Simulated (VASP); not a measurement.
# Ga2AsP (Cm) in VASP: notebook

The runs below take Ga2AsP through band structure, with PBEsol, LDA.

Everything below comes from runs of VASP 6.6.1. Logs are shortened: lines on timing, memory, paths and dates and some standing lists are left out, and cuts for length are marked.

**1. The crystal as given**

The structure is monoclinic, space group Cm (No. 8). The conventional cell has a = 13.135 Å, b = 3.960 Å, c = 6.860 Å, α = 90.00°, β = 100.02°, γ = 90.00°. Around Ga (site symmetry m) lie 3 As at 2.43 Å and 1 P at 2.43 Å. Ga (site symmetry m) is surrounded by 2 P at 2.43 Å and 2 As at 2.43 Å. Ga (site symmetry m) has 1 As at 2.43 Å and 3 P at 2.43 Å as nearest neighbours. Ga (site symmetry m) has 2 As at 2.43 Å and 2 P at 2.43 Å as nearest neighbours. As (site symmetry m) has 4 Ga at 2.43 Å as nearest neighbours. As (site symmetry m) is surrounded by 4 Ga at 2.43 Å. Around P (site symmetry m) lie 4 Ga at 2.43 Å. Around P (site symmetry m) lie 4 Ga at 2.43 Å.

The cell comes from a database or a generator and needn't be the stable form of this composition.

**2. Band structure, PBEsol**

Contents of INCAR:

```
ALGO = Normal ; EDIFF = 1E-6
ENCUT = 520 ; GGA = PS
ISIF = 2 ; ISMEAR = 0
KPAR = 8 ; LASPH = T
LCHARG = F ; LREAL = F
LWAVE = F ; NELM = 60
PREC = Accurate ; SIGMA = 0.02
```

Contents of KPOINTS:

```
k-points
0
Gamma
  4 4 4
```

Contents of POSCAR:

```
Ga2AsP
1.0
   -2.8004517700     -5.6009035400     -2.8004517700
   -5.6009035400      2.8004517700      2.8004517700
    0.0000000000      5.6009035400     -5.6009035400
Ga As P
8 4 4
Direct
    0.5000000000      0.2500000000      0.8750000000
    0.5000000000      0.2500000000      0.3750000000
    0.0000000000      0.0000000000      0.5000000000
    0.0000000000      0.0000000000      0.0000000000
    0.5000000000      0.7500000000      0.6250000000
    0.0000000000      0.5000000000      0.7500000000
    0.5000000000      0.7500000000      0.1250000000
    0.0000000000      0.5000000000      0.2500000000
    0.8750000000      0.3125000000      0.9687500000
    0.8750000000      0.3125000000      0.4687500000
    0.3750000000      0.0625000000      0.5937500000
    0.3750000000      0.0625000000      0.0937500000
    0.8750000000      0.8125000000      0.7187500000
    0.3750000000      0.5625000000      0.8437500000
    0.8750000000      0.8125000000      0.2187500000
    0.3750000000      0.5625000000      0.3437500000
```

Contents of KPOINTS_OPT:

```
path XGY,LGZ,NGM,RG
10
line-mode
reciprocal
 0.0000000000  0.0000000000 -0.5000000000  X
 0.0000000000  0.0000000000  0.0000000000  G

 0.0000000000  0.0000000000  0.0000000000  G
 0.0000000000  0.5000000000  0.0000000000  Y

 0.0000000000  0.5000000000 -0.5000000000  L
 0.0000000000  0.0000000000  0.0000000000  G

 0.0000000000  0.0000000000  0.0000000000  G
 0.5000000000 -0.5000000000  0.0000000000  Z

 0.5000000000 -0.5000000000 -0.5000000000  N
 0.0000000000  0.0000000000  0.0000000000  G

 0.0000000000  0.0000000000  0.0000000000  G
 0.5000000000  0.0000000000  0.0000000000  M

 0.5000000000  0.0000000000 -0.5000000000  R
 0.0000000000  0.0000000000  0.0000000000  G
```

Potentials or basis: VASP PAW PBE potentials, release 64 (Ga_d, As, P).

Launch:

```sh
$ cat potpaw_PBE.64/Ga_d/POTCAR potpaw_PBE.64/As/POTCAR potpaw_PBE.64/P/POTCAR > POTCAR
$ mpirun -np 8 vasp_std > vasp.out
```

OUTCAR:

```text
EDIFF = 1E-6
   ENCUT = 520
   GGA = PS
   ISIF = 2
   ISMEAR = 0
   LASPH = T
   LREAL = F
   NELM = 60
   PREC = Accurate

 ion  position               nearest neighbor table
   1  0.500  0.250  0.875-   9 2.43  11 2.43  12 2.43  14 2.43
   2  0.500  0.250  0.375-  10 2.43  11 2.43  12 2.43  16 2.43
   3  0.000  0.000  0.500-  10 2.43  11 2.43  13 2.43  15 2.43
   4  0.000  0.000  0.000-   9 2.43  12 2.43  13 2.43  15 2.43
   5  0.500  0.750  0.625-  11 2.43  13 2.43  14 2.43  16 2.43
   6  0.000  0.500  0.750-   9 2.43  10 2.43  13 2.43  14 2.43
[... 8 lines left out ...]
  15  0.875  0.812  0.219-   3 2.43   4 2.43   7 2.43   8 2.43
  16  0.375  0.562  0.344-   2 2.43   5 2.43   7 2.43   8 2.43

  LATTYP: Found a triclinic cell.
 ALAT       =     7.9208737478
 B/A-ratio  =     2.1794494718
 C/A-ratio  =     2.5000000000
 COS(alpha) =     0.0229415734
 COS(beta)  =     0.6000000000
 COS(gamma) =     0.8029550685

  Lattice vectors:

 A1 = (   0.0000000000,  -5.6009035400,   5.6009035400)
 A2 = (  -2.8004517700,  -2.8004517700,  16.8027106200)
 A3 = (  -0.0000000000, -19.6031623900,  -2.8004517700)

Analysis of symmetry for initial positions (statically):
=====================================================================
 Subroutine PRICEL returns following result:

  LATTYP: Found a base centered monoclinic cell.
 ALAT       =    13.1352831166
 B/A-ratio  =     0.3015113446
 C/A-ratio  =     0.5222329679
 COS(beta)  =    -0.1740776560

  Lattice vectors:

 A1 = (  -2.8004517700,  -2.8004517700,  -5.6009035400)
 A2 = (  -2.8004517700,  -5.6009035400,  -2.8004517700)
 A3 = (  -5.6009035400,   2.8004517700,   2.8004517700)

   2 primitive cells build up your supercell.

 Routine SETGRP: Setting up the symmetry group for a
 triclinic supercell.

 Subroutine GETGRP returns: Found  1 space group operations
 (whereof  1 operations were pure point group operations)
 out of a pool of  2 trial point group operations.

The static configuration has the point symmetry C_1 .

Analysis of symmetry for dynamics (positions and initial velocities):
=====================================================================
 Subroutine PRICEL returns following result:

  LATTYP: Found a base centered monoclinic cell.
 ALAT       =    13.1352831166
 B/A-ratio  =     0.3015113446
 C/A-ratio  =     0.5222329679
 COS(beta)  =    -0.1740776560

  Lattice vectors:

 A1 = (  -2.8004517700,  -2.8004517700,  -5.6009035400)
 A2 = (  -2.8004517700,  -5.6009035400,  -2.8004517700)
 A3 = (  -5.6009035400,   2.8004517700,   2.8004517700)

   2 primitive cells build up your supercell.

 Routine SETGRP: Setting up the symmetry group for a
 triclinic supercell.

 Subroutine GETGRP returns: Found  1 space group operations
 (whereof  1 operations were pure point group operations)
 out of a pool of  2 trial point group operations.

The dynamic configuration has the point symmetry C_1 .

 Subroutine INISYM returns: Found  1 space group operations
 (whereof  1 operations are pure point group operations),
 and found     2 'primitive' translations

----------------------------------------------------------------------------------------

                                     Primitive cell

  volume of cell :     175.7010

  direct lattice vectors                    reciprocal lattice vectors
    -2.800451770 -2.800451770 -5.600903540    -0.044635655  0.133906966 -0.223178277
    -2.800451770 -5.600903540 -2.800451770    -0.044635655 -0.223178277  0.133906966
    -5.600903540  2.800451770  2.800451770    -0.133906966  0.044635655  0.044635655

  length of vectors
     6.859677886  6.859677886  6.859677886     0.264068098  0.264068098  0.148039721

  position of ions in fractional coordinates (direct lattice)
     0.750000000  0.750000000  0.250000000
     0.000000000  0.000000000  0.000000000
     0.250000000  0.250000000  0.750000000
     0.500000000  0.500000000  0.500000000
     0.937500000  0.937500000  0.312500000
     0.187500000  0.187500000  0.062500000
     0.437500000  0.437500000  0.812500000
     0.687500000  0.687500000  0.562500000

  ion indices of the primitive-cell ions
   primitive index   ion index
                 1           1
                 2           4
                 3           5
                 4           6
                 5           9
                 6          12
                 7          13
                 8          14

----------------------------------------------------------------------------------------

 KPOINTS: k-points

Automatic generation of k-mesh.
 Grid dimensions read from file:
 generate k-points for:    4    4    4

 Generating k-lattice:

  Cartesian coordinates                     Fractional coordinates (reciprocal lattice)
    -0.022317828 -0.022317828 -0.022317828     0.250000000  0.000000000  0.000000000
    -0.033476742  0.011158914  0.011158914     0.000000000  0.250000000  0.000000000
    -0.005579457  0.016738371 -0.027897285    -0.000000000  0.000000000  0.250000000

  Length of vectors
     0.038655611  0.037009930  0.033008512

  Shift w.r.t. Gamma in fractional coordinates (k-lattice)
     0.000000000  0.000000000  0.000000000

 Subroutine IBZKPT returns following result:
 ===========================================

 Found     36 irreducible k-points:

 Following reciprocal coordinates:
            Coordinates               Weight
  0.000000  0.000000  0.000000      1.000000
  0.250000  0.000000  0.000000      2.000000
  0.500000  0.000000  0.000000      1.000000
  0.000000  0.250000  0.000000      2.000000
  0.250000  0.250000  0.000000      2.000000
  0.500000  0.250000  0.000000      2.000000
[... 16 lines left out ...]
 -0.000000 -0.250000  0.250000      2.000000
  0.250000 -0.250000  0.250000      2.000000
 [... further k-points ...]
   k-points           NKPTS =     36   k-points in BZ     NKDIM =     36   number of bands    NBANDS=     86
   number of dos      NEDOS =    301   number of ions     NIONS =     16
   total plane-waves  NPLWV = 174960
   dimension x,y,z NGX =    54 NGY =   54 NGZ =   60
   dimension x,y,z NGXF=   108 NGYF=  108 NGZF=  120
   ions per type =               8   4   4
   NGX,Y,Z   is equivalent  to a cutoff of  13.09, 13.09, 12.59 a.u.
   NGXF,Y,Z  is equivalent  to a cutoff of  26.17, 26.17, 25.19 a.u.
 SYSTEM =  unknown system
   PREC   = accura    normal or accurate (medium, high low for compatibility)
   ISTART =      0    job   : 0-new  1-cont  2-samecut
   ICHARG =      2    charge: 1-file 2-atom 10-const
   ISPIN  =      1    spin polarized calculation?
   LNONCOLLINEAR =      F non collinear calculations
   LSORBIT =      F    spin-orbit coupling
   LASPH  =      T    aspherical Exc in radial PAW
   ENCUT  =  520.0 eV  38.22 Ry    6.18 a.u.  12.75 12.75 14.73*2*pi/ulx,y,z
   NELM   =     60;   NELMIN=  2; NELMDL= -5     # of ELM steps
   EDIFF  = 0.1E-05   stopping-criterion for ELM
   LREAL  =      F    real-space projection
   EDIFFG = 0.1E-04   stopping-criterion for IOM
   NSW    =      0    number of steps for IOM
   IBRION =     -1    ionic relax: 0-MD 1-quasi-New 2-CG
   NFREE  =      0    steps in history (QN), initial steepest desc. (CG)
   ISIF   =      2    stress and relaxation
   ISYM   =      2    0-nonsym 1-usesym 2-fastsym
   POTIM  = 0.5000    time-step for ionic-motion
   TEBEG  =    0.0;   TEEND  =   0.0 temperature during run
   PSTRESS=    0.0 pullay stress
   NELECT =     144.0000    total number of electrons
   NUPDOWN=      -1.0000    fix difference up-down
   EMIN   =  10.00;   EMAX   =-10.00  energy-range for DOS
   EFERMI =   0.00;   METHOD = LEGACY
   ISMEAR =     0;   SIGMA  =   0.02  broadening in eV -4-tet -1-fermi 0-gaus
   EFERMI_NEDOS =   21; number of points for ismear=-14 and -15
   IALGO  =     38    algorithm
   IMIX   =      4    mixing-type and parameters
     AMIX     =   0.40;   BMIX     =  1.00
     AMIX_MAG =   1.60;   BMIX_MAG =  1.00
  volume/ion in A,a.u.               =      21.96       148.21
  Fermi-wavevector in a.u.,A,eV,Ry     =   1.215983  2.297875 20.117780  1.478615
  Thomas-Fermi vector in A             =   2.351352
   LORBIT       =      0    0 simple, 1 ext, 2 COOP (PROOUT), +10 PAW based schemes
   GGA     = PS    functional components
   LHFCALC =     F    Hartree Fock is set to
   AEXX    =    0.0000 exact exchange contribution
   IVDW    =     0    specifies the selected vdW correction
   LEPSILON=     F    determine dielectric tensor
   LRPA    =     F    only Hartree local field effects (RPA)
 non-spin polarized calculation
 Gauss-broadening in eV      SIGMA  =   0.02
  energy-cutoff  :      520.00
  volume of cell :      351.40
 maximum number of plane-waves:      9495
 NGX is ok and might be reduce to    54
   NGX = 25   NGY = 25   NGZ = 29

 number of electron     144.0000048 magnetization

 Free energy of the ion-electron system (eV)
  ---------------------------------------------------
  ext. energy  EPLUGINS =         0.00000000
  ---------------------------------------------------
  free energy    TOTEN  =       -75.71486582 eV

  energy without entropy =      -75.71486582  energy(sigma->0) =      -75.71486582

 E-fermi :   4.0157     XC(G=0):  -9.7786

 val. band max:        3.9210320331   @ k =   0.0000   0.0000   0.0000
 cond. band min:       4.8030865706   @ k =   0.0000   0.0000   0.0000
 fundamental gap:      0.8820545375
 Fermi energy:         4.0157311562

 k-point     1 :       0.0000    0.0000    0.0000
  band No.  band energies     occupation
      1     -10.8384      2.00000
      2     -10.8293      2.00000
      3     -10.8227      2.00000
      4     -10.7957      2.00000
      5     -10.7566      2.00000
      6     -10.7526      2.00000
[... 76 lines left out ...]
     83       7.6840      0.00000
     84       8.0974      0.00000

 k-point     2 :       0.2500    0.0000    0.0000
  band No.  band energies     occupation
      1     -10.8383      2.00000
      2     -10.8298      2.00000
      3     -10.8230      2.00000
      4     -10.7961      2.00000
      5     -10.7568      2.00000
      6     -10.7522      2.00000
[... 1908 lines left out ...]
      1     -10.8402      2.00000
      2     -10.8254      2.00000
      3     -10.8170      2.00000
      4     -10.7995      2.00000
      5     -10.7576      2.00000
      6     -10.7515      2.00000
[... 76 lines left out ...]
     83       7.5093      0.00000
     84       8.0349      0.00000

 [... further k-points ...]

 [bands above 84 left out]

------------------------ aborting loop because EDIFF is reached ----------------------------------------

  FORCE on cell =-STRESS in cart. coord.  units (eV):
  Direction    XX          YY          ZZ          XY          YZ          ZX
  --------------------------------------------------------------------------------------
  -------------------------------------------------------------------------------------
  Total       -4.1696203     -4.0819212     -4.0951147      0.0092928     -0.0404975      0.0049602
  in kB      -19.0109060    -18.6110519    -18.6712065      0.0423694     -0.1846438      0.0226153
  external PRESSURE =     -18.7643881 kB  Pullay stress =       0.0000000 kB

 VOLUME and BASIS-vectors are now :
 -----------------------------------------------------------------------------
  energy-cutoff  :      520.00
  volume of cell :      351.40
      direct lattice vectors                 reciprocal lattice vectors
    -2.800451770 -5.600903540 -2.800451770    -0.089271311 -0.089271311 -0.089271311
    -5.600903540  2.800451770  2.800451770    -0.133906966  0.044635655  0.044635655
     0.000000000  5.600903540 -5.600903540    -0.022317828  0.066953483 -0.111589138

 POSITION                                       TOTAL-FORCE (eV/Angst)
 -----------------------------------------------------------------------------------
     -2.80045      2.80045     -5.60090        -0.358735      0.364819      0.366023
     -2.80045      0.00000     -2.80045        -0.358735      0.364819      0.366023
      0.00000      2.80045     -2.80045         0.718283     -0.003329     -0.002116
      0.00000      0.00000      0.00000         0.718283     -0.003329     -0.002116
     -5.60090      2.80045     -2.80045         0.355997     -0.367913     -0.366706
     -2.80045      5.60090     -2.80045        -0.719554      0.000179      0.001384
[... 8 lines left out ...]
     -7.00113     -1.40023     -1.40023         0.038323     -0.007597     -0.009036
     -4.20068      1.40023     -1.40023        -0.008011     -0.007893     -0.009078
 -----------------------------------------------------------------------------------
    total drift:                                0.000173     -0.000059     -0.000618

  FREE ENERGIE OF THE ION-ELECTRON SYSTEM (eV)
  ---------------------------------------------------
  free  energy   TOTEN  =       -75.7148658160 eV

  energy  without entropy=      -75.7148658160  energy(sigma->0) =      -75.71486582
```

Wall time 10 min (8 MPI ranks of Intel Xeon Platinum 8488C (Sapphire Rapids), shared host); peak memory 1.3 GiB.

Results:

* Free energy: -75.7149 eV
* Pressure: -1.9 GPa
* Largest force: 0.720 eV/Å
* Band gap on the k mesh: 0.88 eV
* Band gap along the path: 0.88 eV

Forces in eV/Å, atoms in the order of the input:
```
Ga  -0.359  0.365  0.366
Ga  -0.359  0.365  0.366
Ga   0.718 -0.003 -0.002
Ga   0.718 -0.003 -0.002
Ga   0.356 -0.368 -0.367
Ga  -0.720  0.000  0.001
Ga   0.356 -0.368 -0.367
Ga  -0.720  0.000  0.001
As  -0.040  0.011  0.010
As  -0.040  0.011  0.010
As   0.014  0.011  0.009
As   0.014  0.011  0.009
P    0.038 -0.008 -0.009
P   -0.008 -0.008 -0.009
P    0.038 -0.008 -0.009
P   -0.008 -0.008 -0.009
```

Levels at the corners of the path, in eV from the valence-band top:
| point | band 70 | band 71 | band 72 | band 73 | band 74 | band 75 |
| --- | --- | --- | --- | --- | --- | --- |
| X | -1.24 | -0.53 | -0.53 | 2.54 | 2.54 | 2.71 |
| Γ | -0.01 | -0.01 | 0.00 | 0.88 | 1.17 | 2.24 |
| Γ | -0.01 | -0.01 | 0.00 | 0.88 | 1.17 | 2.24 |
| Y | -1.10 | -1.08 | -1.06 | 1.18 | 1.49 | 1.66 |
| L | -0.96 | -0.85 | -0.85 | 2.28 | 2.28 | 2.83 |
| Γ | -0.01 | -0.01 | 0.00 | 0.88 | 1.17 | 2.24 |
| Γ | -0.01 | -0.01 | 0.00 | 0.88 | 1.17 | 2.24 |
| Z | -1.10 | -0.76 | -0.63 | 1.18 | 1.49 | 1.66 |
| N | -1.69 | -1.48 | -1.48 | 2.23 | 2.23 | 2.50 |
| Γ | -0.01 | -0.01 | 0.00 | 0.88 | 1.17 | 2.24 |
| Γ | -0.01 | -0.01 | 0.00 | 0.88 | 1.17 | 2.24 |
| M | -0.65 | -0.65 | -0.64 | 1.17 | 1.48 | 1.63 |
| R | -1.48 | -1.11 | -1.11 | 2.28 | 2.28 | 2.73 |
| Γ | -0.01 | -0.01 | 0.00 | 0.88 | 1.17 | 2.24 |

Caveat: the PAW data sets were made with another functional, which shifts forces and pressure a little.

(Part 1 of 2 ends here.)
